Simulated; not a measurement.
A relaxed cell of PdPtS₄ is given with its symmetry left out. The cell was found from a structure generator's guess, not taken from experiment.

Level of theory: DFT PBE, scalar-relativistic, plane waves, PAW. Cutoff 420 eV, Γ-centred mesh, Gaussian smearing, no spin polarisation.

```xyz
6
Lattice="3.5669 0.0000 0.0000 -1.7834 3.0890 0.0000 0.0000 0.0000 12.8911" Properties=species:S:1:pos:R:3 pbc="T T T"
Pd    0.0000    0.0000    0.0000
Pt    0.0000    0.0000    6.4456
S     0.0000    2.0593    1.2325
S     0.0000    2.0593    7.6785
S     1.7834    1.0297    5.2126
S     1.7834    1.0297   11.6586
```

The zero of energy is the elements' standard structures at the same level; no fitted shifts are applied.

Q: What space group does it have?

A: P-3m1 (No. 164), with Pd and Pt ordered on cadmium iodide sites. Conventional cell: a = 3.567 Å, c = 12.891 Å. Around Pd lie 6 S at 2.40 Å; around Pt lie 6 S at 2.40 Å; S on its first site has 3 Pd at 2.40 Å; around S on its second site lie 3 Pt at 2.40 Å.

Q: What is its formation energy per atom?

A: −0.278 eV/atom. Whether it is stable depends on the other phases of the system, which aren't compared here.

Q: Is it a metal?

A: No, the gap on the 12×12×2 mesh is 1.08 eV.

The last run used a 12×12×2 mesh (in the run's order of axes) for its 6-atom cell and Gaussian smearing of 0.02 eV. Weakly bound directions are ill-defined at this level, which has no dispersion term. These runs have no spin–orbit coupling, which can matter for Pt. Kohn–Sham gaps at this level usually fall short of measured ones. The reference form of S is held partly by dispersion forces, which this level lacks. A structure relaxed within its symmetry needn't be a true minimum.

Wall time of the runs with 6 atoms in the input, where recorded: PBE single point, 4.3 s; PBE cell relaxation (3 runs), 28 to 97 s each. They ran on one thread of Intel Xeon Platinum 8488C (Sapphire Rapids). Launch command: `dft run input.yaml --threads 1 --pin off --max-ram 2560MiB --backend cpu --events-out ev --progress --plain --runs-dir out`. The times give a sense of scale, and aren't a controlled comparison. The hosts were shared, so the times are rough. The program was a development build.
